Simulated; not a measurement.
GeH (chair-type functionalised monolayer), relaxed with r2SCAN in a plane-wave code. In-plane lattice: a = 4.012 Å, b = 4.012 Å, γ = 120.0°; thickness between the outer nuclei 3.80 Å. Ge is surrounded by 1 H at 1.53 Å and 3 Ge at 2.43 Å; H is surrounded by 1 Ge at 1.53 Å.

The axes x, y and z are those of this cell:
```yaml
crystal:
  lattice:
    - [4.01182, 0.00000, 0.00000]
    - [-2.00591, 3.47434, 0.00000]
    - [0.00000, 0.00000, 31.37160]
  atoms:
    - { symbol: Ge, position: [0.33333, 0.66667, 0.33046] }
    - { symbol: Ge, position: [0.66667, 0.33333, 0.30706] }
    - { symbol: H, position: [0.33333, 0.66667, 0.37938] }
    - { symbol: H, position: [0.66667, 0.33333, 0.25814] }
```
The sheet repeats along a and b alone.

Unstrained: PBE gives a direct gap of 1.222 eV at Γ. r2SCAN gives a direct gap of 1.545 eV at Γ. HSE06 gives a direct gap of 1.975 eV at Γ. Meshes: PBE 12×12×1, r2SCAN 12×12×1, HSE06 6×6×1. Strains are changes of length per length. After each strain the atoms were relaxed again with r2SCAN within the symmetry that the strain leaves, so tilts or polar shifts that break it weren't tested; points keep the names that they have in the unstrained zone. All values are calculated for a non-magnetic cell, which may be hypothetical.

Q: Apply in-plane biaxial +4.0 %. How far does the gap move, against the unstrained cell?

A: PBE: the gap goes from 1.222 to 0.641 eV (-0.581 eV). r2SCAN: the gap goes from 1.545 to 0.903 eV (-0.642 eV). HSE06: the gap goes from 1.975 to 1.302 eV (-0.673 eV). The r2SCAN energy rises by 20.7 meV an atom.

Q: Estimate what in-plane biaxial -3.0 % does to the gap.

A: PBE: the gap goes from 1.222 to 1.697 eV (+0.475 eV). r2SCAN: the gap goes from 1.545 to 2.064 eV (+0.519 eV). HSE06: the gap goes from 1.975 to 2.500 eV (+0.525 eV). The r2SCAN energy rises by 13.7 meV an atom.

Q: Apply in-plane biaxial +1.0 %. How far does the gap move, against the unstrained cell?

A: PBE: the gap goes from 1.222 to 1.071 eV (-0.151 eV). r2SCAN: the gap goes from 1.545 to 1.378 eV (-0.167 eV). HSE06: the gap goes from 1.975 to 1.802 eV (-0.173 eV). The r2SCAN energy rises by 1.4 meV an atom.

Q: Estimate what uniaxial +0.5 % along x, other directions held does to the gap.

A: PBE: the gap goes from 1.222 to 1.164 eV (-0.058 eV). r2SCAN: the gap goes from 1.545 to 1.482 eV (-0.063 eV). HSE06: the gap goes from 1.975 to 1.911 eV (-0.064 eV). The r2SCAN energy rises by 0.1 meV an atom.

Spin-orbit coupling is left out.

The meshes of the hybrids are coarse, so their gaps aren't converged to the digits shown.

For some runs the program warns that the potential is rough where the density is thin, which bears on empty states near the vacuum.

Wall time of the runs with 4 atoms in the input: PBE single point (5 runs), 2.1 to 4.3 s each; r2SCAN single point (5 runs), 5.8 to 12 s each; HSE06 single point (5 runs), 79 s to 3.1 min each. They ran on 4 threads of Intel Xeon Platinum 8581C (Emerald Rapids). Launch command: `dft run input.yaml --threads 4 --pin off --max-ram 5529MiB --backend cpu --events-out ev --progress --plain --runs-dir out`. The times give a sense of scale, and aren't a controlled comparison. The hosts were shared, and the program was a development build.
